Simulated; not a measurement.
**What moves the pressure of I?**

```xyz
1
Lattice="-2.0774 2.0774 2.0774 2.0774 -2.0774 2.0774 2.0774 2.0774 -2.0774" Properties=species:S:1:pos:R:3 pbc="T T T"
I     0.0000    0.0000    0.0000
```

Conventional cell: a = 4.155 Å, b = 4.155 Å, c = 4.155 Å, α = 90.00°, β = 90.00°, γ = 90.00°. I (atom 1) is surrounded by 8 I at 3.60 Å.

The cell was built from the bcc type and relaxed in the same program, and has space group Im-3m; it needn't be a known or the stable phase.

These are results of an electronic-structure code, DFT, PBE, all-electron LAPW, scalar-relativistic, not measurements.

The runs use a Γ-centred 14×14×14 k mesh, Fermi–Dirac smearing of 0.03 eV, basis error target 0.25 meV/atom, no spin polarisation.

Spin–orbit coupling is off unless a change turns it on.

In this reference run the pressure is 0.0 GPa (positive in compression). Each change below is made alone, on the same k mesh, with fractional coordinates held unless an atom is moved; x, y and z are the Cartesian axes.

**Question.** One change shifts the pressure by 0.0 GPa. Which?
A. no relativity
B. functional pbesol
C. functional r2scan
D. volume scaled by 1.03
E. functional lda

**Answer.** C. The others give: functional lda, -3.4 GPa; no relativity, +0.6 GPa; volume scaled by 1.03, -0.6 GPa; functional pbesol, -2.4 GPa.

Cost: 6 timed runs behind this took 4.7 to 9.9 s of wall time each (median 5.4 s), on one thread of AMD EPYC 9R14 (Zen 4) or Arm Neoverse V2. Launch command: `dft run input.yaml --threads 1 --pin off --max-ram 2048MiB --backend cpu --events-out ev --progress --plain --runs-dir out`. The hosts were shared with other jobs. The program was a development build.
